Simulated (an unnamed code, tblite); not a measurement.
# Cd₂SeS with GFN2-xTB from a Python script

These are simulated results from tblite 0.8.0, not measurements. The cell was built from a prototype and was relaxed with r2SCAN in plane waves (unnamed code). It may be hypothetical. All runs are without spin polarisation.

Space group R-3m (No. 166), trigonal; a = 3.939 Å, c = 19.296 Å in the conventional setting, 21.61 Å³ an atom. S is surrounded by 6 Cd at 2.75 Å; Se is surrounded by 6 Cd at 2.82 Å; Cd is surrounded by 3 S at 2.75 Å and 3 Se at 2.82 Å.

tblite solves periodic systems at the zone centre alone, so the script builds a cluster of 3×3×1 conventional cells (108 atoms), which folds in a coarse mesh of k points.

run.py reads:

```python
import json
from ase import Atoms
from ase.build import make_supercell
from ase.units import Bohr, GPa, Hartree
from tblite.interface import Calculator

atoms = Atoms(['S', 'Se', 'Cd', 'Cd'],
              cell=[[1.969478, 1.137079, 6.431842], [-1.969478, 1.137079, 6.431842], [0.0, -2.274157, 6.431842]],
              scaled_positions=[[1.0, 0.0, -0.0], [0.5, 0.5, 0.5], [0.253003, 0.253003, 0.253003], [0.746997, 0.746997, 0.746997]],
              pbc=True)
cluster = make_supercell(atoms, [[3, -3, 0], [0, 3, -3], [1, 1, 1]])
calc = Calculator('GFN2-xTB', cluster.numbers, cluster.positions / Bohr, lattice=cluster.cell[:] / Bohr, periodic=cluster.pbc)
calc.set('temperature', 0.02 / Hartree)
calc.set('max-iter', 150)
res = calc.singlepoint()
levels = res.get('orbital-energies') * Hartree
nv = round(res.get('orbital-occupations').sum() / 2)
cells = len(cluster) // len(atoms)
out = {'energy_per_cell': res.get('energy') * Hartree / cells, 'homo': levels[nv - 1], 'lumo': levels[nv],
       'stress': (-res.get('virial') * Hartree / cluster.get_volume() / GPa).tolist(), 'charges': res.get('charges')[:len(atoms)].tolist(), 'electrons': 2 * nv / cells}
json.dump(out, open('results.json', 'w'))
for key, value in out.items():
    print(key, value)
```

Command: `python run.py`.

The log:

```
------------------------------------------------------------
  cycle        total energy    energy error   density error
------------------------------------------------------------
      1     -193.8653874070  -1.9425288E+02   4.6673908E-01
      2     -210.4445609470  -1.6579174E+01   1.3812817E-01
      3     -210.8929450804  -4.4838413E-01   5.4222438E-02
      4     -210.9248602942  -3.1915214E-02   2.1597067E-02
      5     -210.9269152346  -2.0549404E-03   3.0056398E-03
      6     -210.9269676365  -5.2401899E-05   1.6042164E-03
      7     -210.9264338063   5.3383013E-04   2.3177657E-03
      8     -210.9270561828  -6.2237649E-04   1.5972343E-04
      9     -210.9270319941   2.4188761E-05   4.7289010E-04
     10     -210.9270563169  -2.4322808E-05   1.0311189E-04
     11     -210.9270571131  -7.9620099E-07   6.2031329E-05
     12     -210.9270575027  -3.8961332E-07   2.3554604E-05
     13     -210.9270575628  -6.0093868E-08   5.7372187E-06
------------------------------------------------------------

energy_per_cell -212.5784291231305
homo -10.312608734129737
lumo -9.479718408277002
stress [[3.7215586685488735, -3.2651694801465684e-06, 1.7114763643946594e-07], [-3.2651694800502696e-06, 3.7215549566426134, -1.7543155654336863e-06], [1.7114763627220414e-07, -1.754315565496662e-06, 3.412848787387623]]
charges [-0.4188574720607708, -0.32607873173656293, 0.37246496787540784, 0.37246626158078533]
electrons 16.0
```

The cycle table is in hartree for the whole cluster, and the lines after it are in eV (the energy for one cell). The printed stress is in GPa and positive in compression, and the pressure is its mean diagonal.

GFN2-xTB gives a gap of 0.83 eV. On the same cell, plane-wave PBE (unnamed code, 8×8×8 k points and the special points) gives no gap (an overlap of 0.12 eV at the points read) and r2SCAN a gap of 0.24 eV; on shared hosts these took about 11 and 30 core-seconds on the 4-atom cell. Semilocal gaps usually lie below measured ones. It shows a gap where PBE has none, though the cluster may miss the k points where PBE's bands overlap. xTB was fitted to molecules, so gaps, charges and pressures of solids can be far off, and the gap also depends on the size of the cluster.

The same script was run on cells scaled at fixed shape and fractional coordinates:

```csv
volume (Å³/atom),energy (meV/atom),"pressure (GPa, positive in compression)",gap (eV)
19.01,119.6,11.83,2.21
20.31,43.1,7.15,1.63
21.61,0.0,3.62,0.83
22.90,-18.1,0.86,0.24
24.20,-19.7,-0.37,0.00
```

A Birch-Murnaghan fit puts the minimum at 23.65 Å³/atom, 9.5 % above the given cell, with a bulk modulus of 31.7 GPa at fixed shape.

xTB was fitted mostly to molecules, and a small cluster samples few k points, so gaps, pressures and kinks along a curve can be far from a solid's.

The runs are scalar-relativistic, without spin-orbit coupling.
